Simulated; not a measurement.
**CaClF (element-swapped structure): how the settings move a single-point run**

How sensitive is a single-point run of CaClF (element-swapped structure) to its settings? A reference run comes first, then four runs with altered input.

Computed with an electronic-structure code (reference: DFT r2SCAN, plane waves, PAW, scalar-relativistic, no spin polarisation, unless a step's input says otherwise).

## (1) The system as given

Symmetry: P4/nmm, No. 129, tetragonal system. The conventional cell has a = 4.056 Å, b = 4.056 Å, c = 6.841 Å, α = 90.00°, β = 90.00°, γ = 90.00°. Ca (site symmetry 4mm) is surrounded by 4 F at 2.45 Å and 5 Cl at 3.02 to 3.06 Å. F (site symmetry -4m2) is surrounded by 4 Ca at 2.45 Å. Around Cl (site symmetry 4mm) lie 5 Ca at 3.02 to 3.06 Å.

As a file:

```
CELL_PARAMETERS angstrom
4.05640 0.00000 0.00000
0.00000 4.05640 0.00000
0.00000 0.00000 6.84070
ATOMIC_POSITIONS crystal
Ca 0.25000 0.25000 0.20150
Ca 0.75000 0.75000 0.79850
F 0.75000 0.25000 0.00000
F 0.25000 0.75000 0.00000
Cl 0.25000 0.25000 0.64290
Cl 0.75000 0.75000 0.35710
```

## (2) Reference

Contents of input.yaml:

```yaml
crystal:
  lattice:
    - [4.0564, 0.0, 0.0]
    - [0.0, 4.0564, 0.0]
    - [0.0, 0.0, 6.840695]
  atoms:
    - { symbol: Ca, position: [0.25, 0.25, 0.2015] }
    - { symbol: Ca, position: [0.75, 0.75, 0.7985] }
    - { symbol: F, position: [0.75, 0.25, 0.0] }
    - { symbol: F, position: [0.25, 0.75, 0.0] }
    - { symbol: Cl, position: [0.25, 0.25, 0.6429] }
    - { symbol: Cl, position: [0.75, 0.75, 0.3571] }
  symmetry: { tolerance: 0.0003 }
kpoints:
  mp_grid: { grid: [5, 5, 3], shift: [0, 0, 0] }
magnetization:
  spin_polarized: false
scf:
  occupations: { method: fermi_dirac }
hamiltonian:
  pseudopotentials: { kind: paw }
  xc: r2scan
basis:
  ecutwfc: 500
output:
  forces: true
  stress: true
  eigenvalues: true
```

The run is started by

```bash
$ dft run input.yaml --threads 1 --pin off --max-ram 2560MiB --backend cpu --events-out ev --progress --plain --runs-dir out
```

## (3) Changed: scf.algorithm density_mixing, ecutwfc 800 eV

Edit input.yaml of step 2 so:

```diff
@@ -19,2 +19,3 @@
   occupations: { method: fermi_dirac }
+  algorithm: density_mixing
 hamiltonian:
@@ -23,3 +24,3 @@
 basis:
-  ecutwfc: 500
+  ecutwfc: "800 eV"
 output:
```

## (4) Changed: mp_grid.grid [3, 3, 2]

Edit input.yaml of step 2 so:

```diff
@@ -14,3 +14,3 @@
 kpoints:
-  mp_grid: { grid: [5, 5, 3], shift: [0, 0, 0] }
+  mp_grid: { grid: [3, 3, 2], shift: [0, 0, 0] }
 magnetization:
```

## (5) Changed: eigensolver.kind davidson, ecutwfc 400 eV, basis.precision f64

Edit input.yaml of step 2 so:

```diff
@@ -19,2 +19,3 @@
   occupations: { method: fermi_dirac }
+  eigensolver: { kind: davidson }
 hamiltonian:
@@ -23,3 +24,4 @@
 basis:
-  ecutwfc: 500
+  ecutwfc: "400 eV"
+  precision: f64
 output:
```

## (6) Changing settings: symmetry.detect false, mp_grid.grid [2, 2, 1], tolerance left out

Edit input.yaml of step 2 so:

```diff
@@ -12,5 +12,5 @@
     - { symbol: Cl, position: [0.75, 0.75, 0.3571] }
-  symmetry: { tolerance: 0.0003 }
+  symmetry: { detect: false }
 kpoints:
-  mp_grid: { grid: [5, 5, 3], shift: [0, 0, 0] }
+  mp_grid: { grid: [2, 2, 1], shift: [0, 0, 0] }
 magnetization:
@@ -28 +28,5 @@
   eigenvalues: true
+  write_density: true
+  write_potential: true
+  elf: true
+  volumetric_format: npy
```

Q: Predict the outcome of this session. Wanted: for each run, ending; energy change; pressure; gap; force.

As calculated:

| run | ending | energy change | pressure (GPa) | gap (eV) | force (eV/Å) | cycles | time |
| --- | --- | --- | --- | --- | --- | --- | --- |
| reference | converged | 0 | -5.6 | 6.23 | 0.60 | 7 | 7 s |
| 1: scf.algorithm density_mixing, ecutwfc 800 eV | converged | -2.8 meV/atom | -5.6 | 6.23 | 0.60 | 7 | 12 s |
| 2: mp_grid.grid [3, 3, 2] | converged | +0.9 meV/atom | -5.6 | 6.23 | 0.60 | 7 | 4.8 s |
| 3: eigensolver.kind davidson, ecutwfc 400 eV, basis.precision f64 | converged | +3.5 meV/atom | -5.6 | 6.23 | 0.60 | 7 | 7.6 s |
| 4: symmetry.detect false, mp_grid.grid [2, 2, 1], tolerance left out | converged | +25.9 meV/atom | -5.2 | 6.18 | 0.49 | 7 | 8 s |

Times don't compare one to one where runs were asked for different outputs or read a saved state (see the inputs); cycles may leave out searches for a lower state.

Residual by cycle in the longest SCF loop of each run; runs are numbered as in the table. The quantity is the density residual dr2, in eV.

| cycle | reference | run 1 | run 2 | run 3 | run 4 |
| --- | --- | --- | --- | --- | --- |
| 1 | 0.0632 | 0.064 | 0.0632 | 0.0615 | 0.0577 |
| 2 | 0.00784 | 0.0081 | 0.00787 | 0.00861 | 0.00892 |
| 3 | 0.0014 | 0.00141 | 0.0014 | 0.00106 | 0.00157 |
| 4 | 6.1e-5 | 6.5e-5 | 6.1e-5 | 7.3e-5 | 7.6e-5 |
| 5 | 2.2e-6 | 2.9e-6 | 2.2e-6 | 5.7e-6 | 2.7e-6 |
| 6 | 1.4e-7 | 1.5e-7 | 1.5e-7 | 2.2e-7 | 1.5e-7 |
| 7 | 9.3e-9 | 1.5e-8 | 1.0e-8 | 5.9e-8 | 3.0e-8 |

**Reading.** Of the converged runs whose energies compare with the reference's, «symmetry.detect false, mp_grid.grid [2, 2, 1], tolerance left out» moves the energy most (+25.9 meV/atom) and «mp_grid.grid [3, 3, 2]» least (+0.9 meV/atom). Run 3 ran under the cutoff that the potentials recommend, as the log warns, so basis error is mixed into its values.

The reference has limits of its own: the structure is made up and not relaxed.

These are semilocal Kohn-Sham gaps, which aren't the measured quantity. Such gaps usually fall short of the measured ones.

Run times: 5 timed runs behind this (inputs of 6 atoms) took 4.8 to 12 s of wall time each (median 7.6 s), on one thread of Arm Neoverse V1. The hosts were shared with other jobs. The program was a development build.
